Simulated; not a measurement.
Simulated. Plane-wave DFT: natural occupations of the f shells on orthogonalised atomic orbitals at the end of the run, rising, by spin; atoms or cell relaxed as the task says.

```
cell
1.0
    -4.7052    4.7052    4.7052
     4.7052   -4.7052    4.7052
     4.7052    4.7052   -4.7052
Dy Yb Sn O
1 11 4 4
Direct
  0.5000 0.2500 0.2500
  0.0000 0.7500 0.2500
  0.0000 0.2500 0.7500
  0.5000 0.7500 0.7500
  0.2500 0.5000 0.2500
  0.7500 0.0000 0.2500
  0.7500 0.5000 0.7500
  0.2500 0.0000 0.7500
  0.2500 0.2500 0.5000
  0.7500 0.7500 0.5000
  0.7500 0.2500 0.0000
  0.2500 0.7500 0.0000
  0.0000 0.0000 0.0000
  0.5000 0.5000 0.0000
  0.5000 0.0000 0.5000
  0.0000 0.5000 0.5000
  0.5000 0.5000 0.5000
  0.0000 0.0000 0.5000
  0.0000 0.5000 0.0000
  0.5000 0.0000 0.0000
```

Starting moments (μB): Dy 5; others 0.

cell charge: 0 e
spin: collinear
scf start: searched state
lower state search: off
functional: PBEsol
wave cutoff: 420 eV
k mesh: 3, 3, 3
k shift: 0, 0, 0 mesh steps
gaussian smearing: 0.05 eV
task: relax atoms

Results:

```tsv
shell atom	shell element	shell spin	shell occupation 1 (e)	shell occupation 2 (e)	shell occupation 3 (e)	shell occupation 4 (e)	shell occupation 5 (e)	shell occupation 6 (e)	shell occupation 7 (e)
1	Dy	up	1	1	1	1	1	1	1
1	Dy	down	0.01	0.02	0.02	0.02	0.71	0.83	0.87
```

Caveats: 4f shell without a U, which puts 4f levels too near the Fermi level; occupations loosely converged; open f or d shells may hold a state above the lowest; the supercell is small; a known weakness of the program can leave open 4f or 5f shells on a higher state.

Wall time of the runs: PBEsol single point (20 atoms), 2.4 s; PBEsol cell relaxation (5 atoms), 6.1 s; PBEsol relaxation (20 atoms), 82 s. They ran on 8 threads of Intel Xeon 6975P-C (Granite Rapids). Launch command: `dft run input.yaml --threads 8 --pin off --max-ram 14336MiB --backend cpu --events-out ev --progress --plain --runs-dir out`. This isn't a like-for-like benchmark. The hosts were shared with other jobs. The program was a development build.
